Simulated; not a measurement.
**LuC₂: relaxation**

The input file (plane waves):

```yaml
crystal:
  lattice:
    - [0.0, 3.529335, 0.0]
    - [3.529335, 0.0, 0.0]
    - [1.764667, 1.764667, -3.007327]
  atoms:
    - { symbol: C, position: [0.388, 0.388, 0.224] }
    - { symbol: C, position: [0.612, 0.612, 0.776] }
    - { symbol: Lu, position: [0.0, 0.0, 0.0] }
  symmetry: { tolerance: 0.0003 }
kpoints:
  mp_grid: { grid: [6, 6, 6], shift: [0, 0, 0] }
magnetization:
  spin_polarized: true
scf:
  occupations: { method: fermi_dirac }
hamiltonian:
  pseudopotentials: { kind: paw }
  xc: rpbe
basis:
  ecutwfc: 500
output:
  forces: true
  stress: true
  eigenvalues: true
relax:
  max_steps: 40
  cell: {}
```

The command:

```bash
dft run input.yaml --threads 1 --pin off --max-ram 2560MiB --backend cpu --events-out ev --progress --plain --runs-dir out
```

Origin of the cell: a known structure type with other elements, at an estimated volume, so it need not be a known compound.

The smearing width isn't typed, so it takes its default of 0.1 eV.

Output (shortened):

```
SCF iter   1: F=—  HF=-15250.135869 eV  Δρ=3.97e-2  dr2=2.17e0  dr2_m=0.00e0  M=0.000 μB ∫|m|=0.000 μB
SCF iter   2: F=—  HF=-15249.857111 eV  Δρ=2.93e-2  dr2=1.17e0  dr2_m=0.00e0  M=0.000 μB ∫|m|=0.000 μB
SCF iter   3: F=—  HF=-15248.957590 eV  Δρ=1.58e-2  dr2=4.22e-2  dr2_m=6.77e-2  M=0.856 μB ∫|m|=0.856 μB
SCF iter   4: F=—  HF=-15249.479207 eV  Δρ=1.23e-2  dr2=4.48e-2  dr2_m=3.93e-2  M=0.198 μB ∫|m|=0.215 μB  defer=9
SCF iter   5: F=—  HF=-15249.544018 eV  Δρ=7.84e-3  dr2=2.94e-2  dr2_m=9.73e-3  M=0.104 μB ∫|m|=0.117 μB
SCF iter   6: F=—  HF=-15249.509508 eV  Δρ=5.27e-3  dr2=8.48e-3  dr2_m=7.13e-3  M=0.090 μB ∫|m|=0.101 μB
SCF iter   7: F=—  HF=-15249.522867 eV  Δρ=1.20e-3  dr2=1.07e-3  dr2_m=2.69e-4  M=0.020 μB ∫|m|=0.024 μB
SCF iter   8: F=—  HF=-15249.523978 eV  Δρ=2.12e-4  dr2=6.39e-5  dr2_m=0.00e0  M=0.000 μB ∫|m|=0.000 μB
SCF iter   9: F=—  HF=-15249.524031 eV  Δρ=1.44e-4  dr2=2.77e-5  dr2_m=0.00e0  M=0.000 μB ∫|m|=0.000 μB
SCF iter  10: F=—  HF=-15249.524007 eV  Δρ=1.02e-4  dr2=1.54e-5  dr2_m=0.00e0  M=0.000 μB ∫|m|=0.000 μB
SCF iter  11: F=—  HF=-15249.524009 eV  Δρ=3.55e-5  dr2=2.09e-6  dr2_m=0.00e0  M=0.000 μB ∫|m|=0.000 μB
SCF iter  12: F=—  HF=-15249.524009 eV  Δρ=7.94e-6  dr2=9.61e-8  dr2_m=0.00e0  M=0.000 μB ∫|m|=0.000 μB
SCF iter  13: F=-15249.524009 eV  HF=-15249.524009 eV  Δρ=1.34e-6  dr2=2.24e-9  dr2_m=0.00e0  M=0.000 μB ∫|m|=0.000 μB
relax step   1: F+E_penalty+E_count = -15249.524009 eV  Δ(F+E_penalty+E_count) = +0.000e0 eV  max|allowed force component| = 1.915e0 eV/Å  Δτ_max = 0.0000 Å  P = +4.173 GPa  Ω = 37.460 Å³  (2 […]
relax step   2: F+E_penalty+E_count = -15249.590387 eV  Δ(F+E_penalty+E_count) = -6.638e-2 eV  max|allowed force component| = 4.415e-1 eV/Å  Δτ_max = 0.0246 Å  P = -4.196 GPa  Ω = 41.091 Å³ […]
relax step   3: F+E_penalty+E_count = -15249.607293 eV  Δ(F+E_penalty+E_count) = -1.691e-2 eV  max|allowed force component| = 2.995e-2 eV/Å  Δτ_max = 0.0007 Å  P = -0.442 GPa  Ω = 39.886 Å³ […]
relax step   4: F+E_penalty+E_count = -15249.607522 eV  Δ(F+E_penalty+E_count) = -2.287e-4 eV  max|allowed force component| = 2.991e-3 eV/Å  Δτ_max = 0.0001 Å  P = +0.023 GPa  Ω = 39.722 Å³ […]
relax step   5: F+E_penalty+E_count = -15249.607523 eV  Δ(F+E_penalty+E_count) = -1.091e-6 eV  max|allowed force component| = 9.172e-4 eV/Å  Δτ_max = 0.0001 Å  P = +0.005 GPa  Ω = 39.728 Å³ […]
relax step   6: F+E_penalty+E_count = -15249.607832 eV  Δ(F+E_penalty+E_count) = -3.090e-4 eV  max|allowed force component| = 5.583e-4 eV/Å  Δτ_max = 0.0000 Å  P = +0.016 GPa  Ω = 39.728 Å³  stress off target by 2.26e-2 GPa […]
SCF 7 converged in 7 iterations: F = -15249.607832 eV  dr2 = 4.14e-12
basis re-selected at this cell: Δ(F+E_penalty+E_count) = -3.090e-4 eV, ΔP = +0.011 GPa vs the last step (what re-selecting the basis moved, of the pressure what is left beyond the Pulay corre […]
SCF converged after 7 iterations
Magnetization: 0.0000 μB (16.5000 up, 16.5000 down)
Absolute magnetization: 0.0000 μB (∫|ρ↑−ρ↓|)
Spin contamination: 0.0000 ħ² per cell (⟨S²⟩ above its minimum at these occupations)
Per-site moments (μB) at R_I (Å): [(0.0, 0.541464), (0.0, 0.541464), (0.0, 0.982256)]
Free energy (F): -15249.607832 eV
Harris-Foulkes:  -15249.607832 eV  (|F-HF|=0.00e0)
Internal energy: -15249.574839 eV  (E = F + TS)
E sigma→0 (E₀):  -15249.591336 eV
Entropy (-TS):   -0.032992 eV (-10.997 meV/atom)
Fermi energy:    14.103132 eV
--- Per-component energies (eV) ---
  E_band       = 41.254739
  E_kinetic    = 594.129424
  E_local      = -6922.489832  (includes V_loc(G=0)·N_el)
  E_nonlocal   = 627.524253
  E_hartree    = 2888.044428
  E_xc         = -315.378161
  E_vxc        = -377.906906  (∫ρ·V_xc dr)
  E_paw        = -7585.137017  (= ΣΔE_a)
  E_vpaw       = 343.908937  (= ΣTr[D̂ρ^β])
  E_aug_tail   = 0.000018  (compensation charges beyond the density's cutoff)
  E_ewald      = -4536.076666
  E_core_change = -0.191286  (= ΣΔE_core)
  E_smearing   = -0.032992  (= −TS)
  Σ components = -15249.607832   (vs F -15249.607832, Δ=0.00e0)
--- Forces (eV/Å), atoms counted from 1 ---
  atom   1  C     -0.000000    -0.000000    -0.000558
  atom   2  C      0.000000     0.000000     0.000558
  atom   3  Lu     0.000000     0.000000     0.000000
  max |Σ_I F_I| component: 1.39e-17 eV/Å
--- Stress (GPa, compression-positive) ---
        0.012744       0.000000       0.000000
        0.000000       0.012744       0.000000
        0.000000       0.000000       0.022615
  P = ⅓ Tr σ = 0.0160 GPa (0.160 kbar)
--- Relaxed structure (5 steps of the walk, 5 accepted, 1 SCFs on fresh bases) ---
  F+E_penalty+E_count = -15249.607832 eV   max|allowed force component| = 5.583e-4 eV/Å   (the final SCF, on the basis selected at the relaxed cell)
  cell:  # Å, volume = 39.7279 Å³
    - [-1.248e-14, 3.616481, -3.006e-7]
    - [3.616481, -1.248e-14, -3.006e-7]
    - [1.808240, 1.808240, -3.037546]
  atoms:
    - { symbol: C, position: [0.391965, 0.391965, 0.216069] }
    - { symbol: C, position: [0.608035, 0.608035, 0.783931] }
    - { symbol: Lu, position: [1.982e-19, 1.982e-19, -3.965e-19] }
```

Caveats: forces of this functional can be a tenth off on datasets made under PBE; no moments, though an odd count or open d shells may carry them; no spin-orbit coupling, though heavy elements are present; spin is on but no moment was typed; the k mesh is coarse if the cell is a metal; the relaxation held the start's symmetry, so the end may be a saddle point.

Time: 15 s on 1 thread of Arm Neoverse V2, on a shared host, peak memory 0.34 GiB, from the program's own first density.
